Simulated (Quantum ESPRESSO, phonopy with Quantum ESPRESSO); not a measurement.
# HfO2 (Fm-3m): a volume series of phonon spectra, part 6 of 8

Aim: how the vibrations of HfO2 shift with volume, and the expansion that follows.

Quantum ESPRESSO 7.5; DFT PBEsol, scalar-relativistic, plane waves, GBRV ultrasoft pseudopotentials.

So far. Step 5 (Born charges and dielectric tensor): The Born charges sum to zero within 1.2e-4 e; the rest is removed before use. Acoustic frequencies in this log differ from zero by the error of the sum rule, which ph.x does not impose. This version of ph.x has a suspected fault in its gradient-corrected response, so the tensors carry some doubt. Step 6 (A displaced supercell): At this level the gap is 3.77 eV on the k-mesh of the self-consistent run, which can miss the band edges.

## Step 8: Lattice dynamics at this volume, V/V0 1

This step: DFT PBEsol, scalar-relativistic, plane waves, GBRV ultrasoft pseudopotentials (phonopy with Quantum ESPRESSO 4.10.0 / 7.5).

The job ended after 2.9 min (8 threads of Arm Neoverse V2, shared host; 20 min of CPU time).

This step gave:

```yaml
point_group: m-3m
highest_frequency: 700 cm⁻¹
lowest_frequency_on_the_path: -212.8 cm⁻¹
```

Phonopy, LO-TO term from ph.x's tensors. The phonon branches at the labelled points (cm⁻¹):

| point | branch 1 | branch 2 | branch 3 | branch 4 | branch 5 | branch 6 | branch 7 | branch 8 | branch 9 |
| --- | --- | --- | --- | --- | --- | --- | --- | --- | --- |
| Γ | 0 | 0 | 0 | 249 | 249 | 588 | 588 | 588 | 627 |
| halfway | 76 | 76 | 194 | 293 | 293 | 400 | 586 | 586 | 666 |
| X | -213 | 101 | 101 | 258 | 314 | 314 | 570 | 570 | 700 |
| halfway | -179 | 102 | 117 | 247 | 323 | 327 | 566 | 574 | 692 |
| U | 34 | 103 | 148 | 219 | 349 | 360 | 553 | 584 | 670 |
| jump to K | 34 | 103 | 148 | 219 | 349 | 360 | 553 | 584 | 670 |
| halfway | 97 | 97 | 165 | 282 | 416 | 498 | 504 | 601 | 616 |
| Γ | 0 | 0 | 0 | 249 | 249 | 588 | 588 | 588 | 627 |
| halfway | 82 | 82 | 142 | 346 | 346 | 551 | 551 | 553 | 608 |
| L | 92 | 92 | 196 | 413 | 413 | 510 | 523 | 523 | 596 |
| halfway | 100 | 148 | 192 | 307 | 315 | 458 | 507 | 615 | 620 |
| W | 104 | 186 | 188 | 188 | 188 | 476 | 476 | 640 | 640 |
| halfway | -142 | 103 | 131 | 238 | 286 | 374 | 547 | 592 | 683 |
| X | -213 | 101 | 101 | 258 | 314 | 314 | 570 | 570 | 700 |

The phonon branches as a text plot (rows in cm⁻¹):

```
    681 |     *************                                 *****
    643 |*****             ***       ****              *****
    605 |*******           ************* **************     **
    567 | *     ***********        ***  *****     ***         ***
    529 |  **              *     **          *********      **
    491 |    *              **  *                 **  ******
    453 |                     **                    *****  *
    415 |     **            **  *              *****        *
    377 |                 **     **          **     **       *
    339 |              ****                 *        *        **
    301 |     *********            **      *          *      ****
    263 |*****     *****      *************            *    * ***
    225 |       ***     *** **                          *  ***
    187 |     **           *****               *************
    149 |    *    *      ** **  ***         ***      ***   ***
    110 |  **     ***************  **      *    *****************
     72 | *  *****               ****    *******            *
     34 | ***             *        ***  *
     -4 |*                            **
    -42 |
    -80 |                *
   -118 |
   -156 |          **   *                                    *
   -194 |            ***                                      ***
         Γ           X  U|K            Γ         L        W     X
```

The modes has structure finer than the step of the table below, so its rows give means over 25 cm⁻¹, whole bins alone (the curve runs from -217 to 730 cm⁻¹). Peaks (cm⁻¹: height): Hf 98.8: 0.0519, 194.2: 0.0210; O 307.4: 0.0154, 587.5: 0.0295.

Phonopy on the run's constants, 19x19x19 mesh, Gaussian sigma 6.8 cm⁻¹. The modes by wavenumber; means over each step; values in 1/cm⁻¹/cell:

| wavenumber (cm⁻¹) | Hf | O |
| --- | --- | --- |
| -200 | 0 | 2.7e-4 |
| -175 | 0 | 4.2e-4 |
| -150 | 0 | 6.5e-4 |
| -125 | 0 | 4.8e-4 |
| -100 | 0 | 3.9e-4 |
| -75 | 0 | 4.2e-4 |
| -50 | 0 | 2.0e-4 |
| -25 | 3.8e-7 | 2.7e-4 |
| 0 | 2.3e-5 | 2.5e-5 |
| 25 | 3.4e-4 | 2.1e-4 |
| 50 | 0.00204 | 7.3e-4 |
| 75 | 0.0129 | 5.8e-4 |
| 100 | 0.0397 | 0.00100 |
| 125 | 0.0137 | 0.00112 |
| 150 | 0.0110 | 0.00172 |
| 175 | 0.0130 | 0.00219 |
| 200 | 0.0158 | 0.00285 |
| 225 | 0.00640 | 0.00298 |
| 250 | 0.00243 | 0.00502 |
| 275 | 3.8e-4 | 0.00970 |
| 300 | 2.8e-4 | 0.0148 |
| 325 | 1.9e-4 | 0.0132 |
| 350 | 1.5e-4 | 0.0113 |
| 375 | 1.1e-4 | 0.0106 |
| 400 | 8.5e-5 | 0.0110 |
| 425 | 6.6e-5 | 0.00927 |
| 450 | 7.8e-5 | 0.00930 |
| 475 | 4.8e-5 | 0.00656 |
| 500 | 2.3e-5 | 0.00935 |
| 525 | 1.8e-5 | 0.0134 |
| 550 | 2.3e-5 | 0.0139 |
| 575 | 4.3e-5 | 0.0220 |
| 600 | 2.4e-4 | 0.0257 |
| 625 | 5.8e-4 | 0.0187 |
| 650 | 2.4e-4 | 0.0111 |
| 675 | 8.4e-5 | 0.00681 |
| 700 | 8.1e-6 | 0.00184 |

No LO-TO term. Modes at Γ, with each element's share of the kinetic energy:

| mode | frequency (cm⁻¹) | symmetry | Hf % | O % |
| --- | --- | --- | --- | --- |
| 1 | 0.0 | T1u | 85 | 15 |
| 2 | 0.0 | T1u | 85 | 15 |
| 3 | 0.0 | T1u | 85 | 15 |
| 4 | 249.1 | T1u | 15 | 85 |
| 5 | 249.1 | T1u | 15 | 85 |
| 6 | 249.1 | T1u | 15 | 85 |
| 7 | 588.2 | T2g | 0 | 100 |
| 8 | 588.2 | T2g | 0 | 100 |
| 9 | 588.2 | T2g | 0 | 100 |

Displacements in mode 4 (249.1 cm⁻¹), the largest set to 1:
```
Hf1  0.02  0.02 -0.18
O2  -0.13 -0.12  1.00
O3  -0.13 -0.12  1.00
```

Displacements in mode 8 (588.2 cm⁻¹), the largest set to 1:
```
Hf1  0.00  0.00  0.00
O2  -0.20 -0.29  1.00
O3   0.20  0.29 -1.00
```

The lowest frequency on the path is -213 cm⁻¹, so the cell is unstable here and gives no valid free energy.

The time given is that of the 2 pw.x runs on displaced cells behind this step.

## Step 9: Self-consistent run, V/V0 1.015

A tight ground state at this cell gives the energy of this member; its pressure is the stress at this cutoff, which can carry an offset from the finite basis.

This step: DFT PBEsol, scalar-relativistic, plane waves, GBRV ultrasoft pseudopotentials (Quantum ESPRESSO 7.5).

System of this step: HfO2. Symmetry: Fm-3m, No. 225, cubic system. The conventional cell has a = 5.054 Å, b = 5.054 Å, c = 5.054 Å, α = 90.00°, β = 90.00°, γ = 90.00°. Nearest to Hf lie 8 O at 2.19 Å. Nearest to O lie 4 Hf at 2.19 Å. Farther neighbours and most contacts between anions are not listed.

scf.in reads:

```
&control
   calculation = 'scf'
   prefix = 'x'
   outdir = './tmp'
   pseudo_dir = './pseudo'
   tprnfor = .true.
   tstress = .true.
/
&system
   ibrav = 0
   nat = 3
   ntyp = 2
   ecutwfc = 45.0
   ecutrho = 270.0
   occupations = 'fixed'
   nbnd = 14
/
&electrons
   conv_thr = 1.0d-12
   mixing_beta = 0.7
   electron_maxstep = 100
/
ATOMIC_SPECIES
 Hf    178.4900  Hf.upf
 O      15.9990  O.upf
CELL_PARAMETERS angstrom
     0.000000000    2.526989505    2.526989505
     2.526989505    0.000000000    2.526989505
     2.526989505    2.526989505    0.000000000
ATOMIC_POSITIONS crystal
 Hf     0.000000000   0.000000000   0.000000000
 O      0.250000000   0.250000000   0.250000000
 O      0.750000000   0.750000000   0.750000000
K_POINTS automatic
 6 6 6 0 0 0
```

The run is started by

```bash
$ OMP_NUM_THREADS=1 mpirun -n 8 pw.x -nk 8 -in scf.in > scf.out
```

The program printed:

```text
[banner, memory and clock lines left out]
Program PWSCF v.7.5

     Message from routine setup:
     using ibrav=0 with symmetry is DISCOURAGED, use correct ibrav instead

     G-vector sticks info

     bravais-lattice index     =            0
     lattice parameter (alat)  =       6.7533  a.u.
     unit-cell volume          =     217.7895 (a.u.)^3
     number of atoms/cell      =            3
     number of atomic types    =            2
     number of electrons       =        24.00
[...]
atom    3 type  2   force =    -0.00000000    0.00000000    0.00000000

     Total force =     0.000000     Total SCF correction =     0.000000

     Computing stress (Cartesian axis) and pressure

     negative rho (up, down):  1.170E-01 0.000E+00
          total   stress  (Ry/bohr**3)                   (kbar)     P=      -38.83
[...]
0.00000000  -0.00026397   0.00000000            0.00      -38.83        0.00
   0.00000000   0.00000000  -0.00026397            0.00        0.00      -38.83

     XML data file, charge density, pseudopotentials, collected wavefunctions
[key lines of the parts left out:]
!    total energy              =    -223.48114152 Ry
convergence has been achieved in  19 iterations
```

Elapsed: 2.8 s, on 8 MPI ranks; 22 s of CPU time.

At this level the gap is 3.74 eV on the k-mesh of the self-consistent run, which can miss the band edges.

## Step 10: Zone-centre response

In a polar crystal the Born charges and ε∞ give the long-range dipole term that a finite supercell misses. They are those of this k-mesh and were not tested on a denser one; where the gap is small they converge slowly, and the LO modes with them.

ph.in reads:

```
phonons
&inputph
   prefix = 'x'
   outdir = './tmp'
   fildyn = 'x.dyn'
   tr2_ph = 1.0d-18
   epsil = .true.
/
0.000000000 0.000000000 0.000000000
```

scf.in is that of step 9.

The run is started by

```bash
$ OMP_NUM_THREADS=1 mpirun -n 8 ph.x -nk 8 -in ph.in > ph.out
```

The program printed:

```text
[banner, memory and clock lines left out]
Program PHONON v.7.5

     ./tmp/x.save/

     IMPORTANT: XC functional enforced from input :
     Exchange-correlation= PBESOL
                           (   1   4  10   8   0   0   0)
     Any further DFT definition will be discarded
     Please, verify this is what you really want

     G-vector sticks info

     negative rho (up, down):  1.170E-01 0.000E+00
     Reading collected, re-writing distributed wavefunctions in ./tmp/

     Number and degeneracy of irreps per q-point
[...]
freq (    1) =      -0.452675 [THz] =     -15.099602 [cm-1]
     freq (    2) =      -0.452675 [THz] =     -15.099602 [cm-1]
     freq (    3) =      -0.452675 [THz] =     -15.099602 [cm-1]
[...]
freq (    8) =      17.229054 [THz] =     574.699396 [cm-1]
     freq (    9) =      17.229054 [THz] =     574.699396 [cm-1]
 **************************************************************************

     Mode symmetry, O_h (m-3m)  point group:

     freq (   1-   3) =        -15.1  [cm-1]   --> T_1u G_15  G_4- I
     freq (   4-   6) =        232.6  [cm-1]   --> T_1u G_15  G_4- I
     freq (   7-   9) =        574.7  [cm-1]   --> T_2g G_25' G_5+ R
```

Wall time 38 s (8 MPI ranks); 5.1 min of CPU time.

The Born charges sum to zero within 1.3e-4 e; the rest is removed before use. Acoustic frequencies in this log differ from zero by the error of the sum rule, which ph.x does not impose. This version of ph.x has a suspected fault in its gradient-corrected response, so the tensors carry some doubt.

## Step 11: Forces on a displaced cell

One atom (for the harmonic constants) or a pair of atoms (for the cubic ones) is moved by a few hundredths of an ångström; the forces on all atoms give a column of force constants. The threshold is tight because the forces are small.

System of this step: HfO2. The structure is orthorhombic, space group Imm2 (No. 44). The conventional cell has a = 7.147 Å, b = 10.108 Å, c = 7.147 Å, α = 90.00°, β = 90.00°, γ = 90.00°. Nearest to Hf lie 8 O at 2.17 to 2.20 Å. Hf has 8 O at 2.19 Å nearest. Nearest to Hf lie 8 O at 2.19 Å. Nearest to O lie 4 Hf at 2.17 to 2.19 Å. Farther neighbours and most contacts between anions are not listed.

disp-00001.in reads:

```
&control
   calculation = 'scf'
   prefix = 'x'
   outdir = './tmp'
   pseudo_dir = './pseudo'
   tprnfor = .true.
   disk_io = 'none'
/
&system
   ibrav = 0
   nat = 24
   ntyp = 2
   ecutwfc = 45.0
   ecutrho = 270.0
   occupations = 'fixed'
   nbnd = 98
/
&electrons
   conv_thr = 1.0d-11
   mixing_beta = 0.7
   electron_maxstep = 100
/
ATOMIC_SPECIES
 Hf    178.4900  Hf.upf
 O      15.9990  O.upf
CELL_PARAMETERS angstrom
     0.000000000    5.053979010    5.053979010
     5.053979010    0.000000000    5.053979010
     5.053979010    5.053979010    0.000000000
ATOMIC_POSITIONS crystal
 Hf     0.002798218   0.000000000   0.000000000
 Hf     0.500000000   0.000000000   0.000000000
 Hf     0.000000000   0.500000000   0.000000000
 Hf     0.500000000   0.500000000   0.000000000
 Hf     0.000000000   0.000000000   0.500000000
 Hf     0.500000000   0.000000000   0.500000000
 Hf     0.000000000   0.500000000   0.500000000
 Hf     0.500000000   0.500000000   0.500000000
 O      0.125000000   0.125000000   0.125000000
 O      0.625000000   0.125000000   0.125000000
 O      0.125000000   0.625000000   0.125000000
 O      0.625000000   0.625000000   0.125000000
 O      0.125000000   0.125000000   0.625000000
 O      0.625000000   0.125000000   0.625000000
 O      0.125000000   0.625000000   0.625000000
 O      0.625000000   0.625000000   0.625000000
 O      0.375000000   0.375000000   0.375000000
 O      0.875000000   0.375000000   0.375000000
 O      0.375000000   0.875000000   0.375000000
 O      0.875000000   0.875000000   0.375000000
 O      0.375000000   0.375000000   0.875000000
 O      0.875000000   0.375000000   0.875000000
 O      0.375000000   0.875000000   0.875000000
 O      0.875000000   0.875000000   0.875000000
K_POINTS automatic
 3 3 3 0 0 0
```

The run is started by

```bash
$ OMP_NUM_THREADS=1 mpirun -n 4 pw.x -nk 4 -in disp-00001.in > disp-00001.out
```

The program printed:

```text
[banner, memory and clock lines left out]
Program PWSCF v.7.5

     Message from routine setup:
     using ibrav=0 with symmetry is DISCOURAGED, use correct ibrav instead

     G-vector sticks info

     bravais-lattice index     =            0
     lattice parameter (alat)  =      13.5066  a.u.
     unit-cell volume          =    1742.3159 (a.u.)^3
     number of atoms/cell      =           24
     number of atomic types    =            2
     number of electrons       =       192.00
[...]
atom    1 type  1   force =     0.00000000   -0.00797018   -0.00797018
     atom    2 type  1   force =    -0.00000000    0.00494129    0.00494129
     atom    3 type  1   force =     0.00240767   -0.00246299    0.00253298
[...]
atom   23 type  2   force =     0.00041756    0.00046068    0.00046068
     atom   24 type  2   force =    -0.00058513    0.00026807    0.00026807

     Total force =     0.016157     Total SCF correction =     0.000007
     Message from routine punch:
     Nothing written, as per user request (disk_io='none')
[key lines of the parts left out:]
!    total energy              =   -1787.84891931 Ry
convergence has been achieved in  18 iterations
```

Run time: 2.1 min. Hardware: 4 MPI ranks.

## Step 12: Phonons, V/V0 1.015

This step: DFT PBEsol, scalar-relativistic, plane waves, GBRV ultrasoft pseudopotentials (phonopy with Quantum ESPRESSO 4.10.0 / 7.5).

It took 2.8 min on 8 threads; 19 min of CPU time.

Phonopy, LO-TO term from ph.x's tensors. The phonon branches at the labelled points (cm⁻¹):

| point | branch 1 | branch 2 | branch 3 | branch 4 | branch 5 | branch 6 | branch 7 | branch 8 | branch 9 |
| --- | --- | --- | --- | --- | --- | --- | --- | --- | --- |
| Γ | 0 | 0 | 0 | 233 | 233 | 575 | 575 | 575 | 616 |
| halfway | 71 | 71 | 190 | 279 | 279 | 387 | 573 | 573 | 654 |
| X | -223 | 95 | 95 | 254 | 300 | 300 | 558 | 558 | 687 |
| halfway | -192 | 96 | 111 | 242 | 309 | 314 | 554 | 562 | 679 |
| U | -67 | 98 | 142 | 213 | 336 | 348 | 540 | 572 | 657 |
| jump to K | -66 | 98 | 142 | 213 | 336 | 348 | 540 | 572 | 657 |
| halfway | 93 | 93 | 160 | 267 | 404 | 485 | 491 | 588 | 604 |
| Γ | 0 | 0 | 0 | 233 | 233 | 575 | 575 | 575 | 616 |
| halfway | 79 | 79 | 136 | 332 | 332 | 538 | 538 | 541 | 597 |
| L | 88 | 88 | 188 | 400 | 400 | 500 | 510 | 510 | 584 |
| halfway | 94 | 144 | 185 | 294 | 302 | 446 | 495 | 603 | 608 |
| W | 97 | 167 | 170 | 183 | 183 | 464 | 464 | 627 | 628 |
| halfway | -158 | 96 | 125 | 232 | 271 | 361 | 535 | 580 | 670 |
| X | -223 | 95 | 95 | 254 | 300 | 300 | 558 | 558 | 687 |

The phonon branches as a text plot (rows in cm⁻¹):

```
    668 |     *************                                 *****
    630 |*****             ***     ******              *****
    592 |*****             ************* **************     **
    554 | *   *************        ***  *****     ***         ***
    516 |  **              *     **          *********      **
    479 |    *              **  *                 **  ******
    441 |                     **                    *****  *
    403 |     **            **  *              *****        *
    365 |                 **     **          **     **       *
    327 |              ****                 *        *        **
    289 |     *********            **      *          *      ****
    251 |*****    *******     *************            *     ****
    213 |       **       ** **                          *  **
    175 |     **           ******            ***************
    137 |    *           ******* **         *        **    ***
     99 |  **     *******************      * ********************
     62 | ********               *****   ****
     24 | *                          *  *                   *
    -14 |*                            **
    -52 |                 *
    -90 |
   -128 |                *
   -166 |          **   *                                    *
   -204 |            ***                                      ***
         Γ           X  U|K            Γ         L        W     X
```

The lowest frequency on the path is -223 cm⁻¹, so the cell is unstable here and gives no valid free energy. The highest zone-centre mode (no LO–TO term) moved by -2.3 % for a volume change of +1.5 %.

The time given is that of the 2 pw.x runs on displaced cells behind this step.

## Step 13: Ground state at this cell, V/V0 0.985

A tight ground state at this cell gives the energy of this member; its pressure is the stress at this cutoff, which can carry an offset from the finite basis.

This step: DFT PBEsol, scalar-relativistic, plane waves, GBRV ultrasoft pseudopotentials (Quantum ESPRESSO 7.5).

System of this step: HfO2. Symmetry: Fm-3m, No. 225, cubic system. The conventional cell has a = 5.004 Å, b = 5.004 Å, c = 5.004 Å, α = 90.00°, β = 90.00°, γ = 90.00°. Nearest to Hf lie 8 O at 2.17 Å. Nearest to O lie 4 Hf at 2.17 Å. Farther neighbours and most contacts between anions are not listed.

scf.in, as its differences from that of step 10:

```diff
@@ -26,5 +26,5 @@
 CELL_PARAMETERS angstrom
-     0.000000000    2.526989505    2.526989505
-     2.526989505    0.000000000    2.526989505
-     2.526989505    2.526989505    0.000000000
+     0.000000000    2.501843663    2.501843663
+     2.501843663    0.000000000    2.501843663
+     2.501843663    2.501843663    0.000000000
 ATOMIC_POSITIONS crystal
```

The run is started by

```bash
$ OMP_NUM_THREADS=1 mpirun -n 8 pw.x -nk 8 -in scf.in > scf.out
```

The program printed:

```text
[banner, memory and clock lines left out]
Program PWSCF v.7.5

     Message from routine setup:
     using ibrav=0 with symmetry is DISCOURAGED, use correct ibrav instead

     G-vector sticks info

     bravais-lattice index     =            0
     lattice parameter (alat)  =       6.6861  a.u.
     unit-cell volume          =     211.3524 (a.u.)^3
     number of atoms/cell      =            3
     number of atomic types    =            2
     number of electrons       =        24.00
[...]
atom    3 type  2   force =     0.00000000   -0.00000000   -0.00000000

     Total force =     0.000000     Total SCF correction =     0.000000

     Computing stress (Cartesian axis) and pressure

     negative rho (up, down):  1.169E-01 0.000E+00
          total   stress  (Ry/bohr**3)                   (kbar)     P=       42.59
[...]
-0.00000000   0.00028949  -0.00000000           -0.00       42.59       -0.00
  -0.00000000  -0.00000000   0.00028949           -0.00       -0.00       42.59

     XML data file, charge density, pseudopotentials, collected wavefunctions
[key lines of the parts left out:]
!    total energy              =    -223.48097012 Ry
convergence has been achieved in  17 iterations
```

The job ended after 2.7 s (8 MPI ranks; 21 s of CPU time).

The run ends at a pressure of 4.26 GPa.

## Step 14: Born charges and dielectric tensor

In a polar crystal the Born charges and ε∞ give the long-range dipole term that a finite supercell misses. They are those of this k-mesh and were not tested on a denser one; where the gap is small they converge slowly, and the LO modes with them.

ph.in is that of step 10.

scf.in is that of step 13.

The run is started by

```bash
$ OMP_NUM_THREADS=1 mpirun -n 8 ph.x -nk 8 -in ph.in > ph.out
```

The program printed:

```text
[banner, memory and clock lines left out]
Program PHONON v.7.5

     ./tmp/x.save/

     IMPORTANT: XC functional enforced from input :
     Exchange-correlation= PBESOL
                           (   1   4  10   8   0   0   0)
     Any further DFT definition will be discarded
     Please, verify this is what you really want

     G-vector sticks info

     negative rho (up, down):  1.169E-01 0.000E+00
     Reading collected, re-writing distributed wavefunctions in ./tmp/

     Number and degeneracy of irreps per q-point
[...]
freq (    1) =      -0.440134 [THz] =     -14.681291 [cm-1]
     freq (    2) =      -0.440134 [THz] =     -14.681291 [cm-1]
     freq (    3) =      -0.440134 [THz] =     -14.681291 [cm-1]
[...]
freq (    8) =      18.041190 [THz] =     601.789314 [cm-1]
     freq (    9) =      18.041190 [THz] =     601.789314 [cm-1]
 **************************************************************************

     Mode symmetry, O_h (m-3m)  point group:

     freq (   1-   3) =        -14.7  [cm-1]   --> T_1u G_15  G_4- I
     freq (   4-   6) =        264.1  [cm-1]   --> T_1u G_15  G_4- I
     freq (   7-   9) =        601.8  [cm-1]   --> T_2g G_25' G_5+ R
```

Run time: 38 s. Hardware: 8 MPI ranks; 5 min of CPU time.

The Born charges sum to zero within 1.6e-4 e; the rest is removed before use. Acoustic frequencies in this log differ from zero by the error of the sum rule, which ph.x does not impose. This version of ph.x has a suspected fault in its gradient-corrected response, so the tensors carry some doubt.

(Continued in part 7 of 8.)

[Logs are printed without paths, hosts, clocks, repeated set-up lines and the standing remarks that a program may print on its own settings, such as how far it seeks lower states.]

[Hosts, paths, dates, database ids (printed as entryN), source tags and the programs' standing remarks are cut or masked in the printed files.]

[A step with changed settings may run another functional than the one named; its input shows which.]

[Of the runs on displaced cells, only some may be shown.]
